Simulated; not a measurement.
The calculation used DFT PBE, scalar-relativistic, plane waves, PAW. The screen uses 420 eV, coarse Γ-centred meshes (up to 0.6 Å⁻¹ on the start cell), Gaussian smearing of 0.15 eV, tolerances of 0.08 eV/Å and 0.8 GPa and 16 steps at most, with the symmetry of each start kept. No spin polarisation. Energies are free energies per atom, good to about 0.1 eV/atom between metallic cells, end volumes are rough, and groups of ends are read at 0.1 Å.

Two trial cells of Pd3PtSe4, not yet relaxed:

A.

```
CELL_PARAMETERS angstrom
4.07356 0.00000 0.00000
0.00000 4.07356 0.00000
0.00000 0.00000 10.20260
ATOMIC_POSITIONS crystal
Pd 0.00000 0.00000 0.50000
Pd 0.00000 0.00000 0.29320
Pd 0.00000 0.00000 0.70680
Pt 0.50000 0.50000 0.50000
Se 0.00000 0.50000 0.14525
Se 0.50000 0.00000 0.14525
Se 0.00000 0.50000 0.85475
Se 0.50000 0.00000 0.85475
```

B.

```
CELL_PARAMETERS angstrom
3.76921 0.00000 0.00000
0.00000 5.34379 0.00000
0.00000 0.00000 7.56056
ATOMIC_POSITIONS crystal
Pd 0.50000 0.50000 0.25321
Pd 0.00000 0.00000 0.50000
Pd 0.50000 0.50000 0.74679
Pt 0.00000 0.00000 0.00000
Se 0.00000 0.50000 0.50000
Se 0.50000 0.00000 0.75848
Se 0.00000 0.50000 0.00000
Se 0.50000 0.00000 0.24152
```

Question: Compare their energies before and after the relaxation.

Answer: As given, B is lower by 1.08 eV/atom. Relaxed, B is lower by 0.83 eV/atom, so the order holds. A goes from P4/mmm at 21.2 Å³/atom to P4/mmm at 24.5 Å³/atom and gains 0.37 eV/atom. B goes from Pmmm at 19.0 Å³/atom to Pmmm at 17.5 Å³/atom and gains 0.12 eV/atom. The closest pair in A goes from Pd–Pd at 2.11 Å to Pd–Se at 2.43 Å. The closest pair in B goes from Pt–Se at 2.62 Å to Pt–Se at 2.64 Å. At the end: counting Se atoms around Pd and Pt (those within 1.25 times the shortest such distance or 1.15 times the sum of covalent radii; the shortest distance is added where it is long for a bond; a slash parts the counts of unlike sites), A has Pd 4/8 from 4.5 Å, Pt 8 from 4.5 Å and B has Pd 6, Pt 6.

Weakly bound directions are ill-defined at this level, which has no dispersion term (P4/mmm), and this can change margins and order among such cells. Spin–orbit coupling, which can matter for Pt, is left out.

Time and hardware: of two of the runs behind this (PBE cell relaxation; inputs of 8 atoms), the shorter needed 30 s of wall time and the longer 33 s, on one thread of AMD EPYC 9R45 (Zen 5). Launch command: `dft run input.yaml --threads 1 --pin off --max-ram 2560MiB --backend cpu --events-out ev --progress --plain --runs-dir out`. The hosts were shared, so the times are rough. The program was a development build.
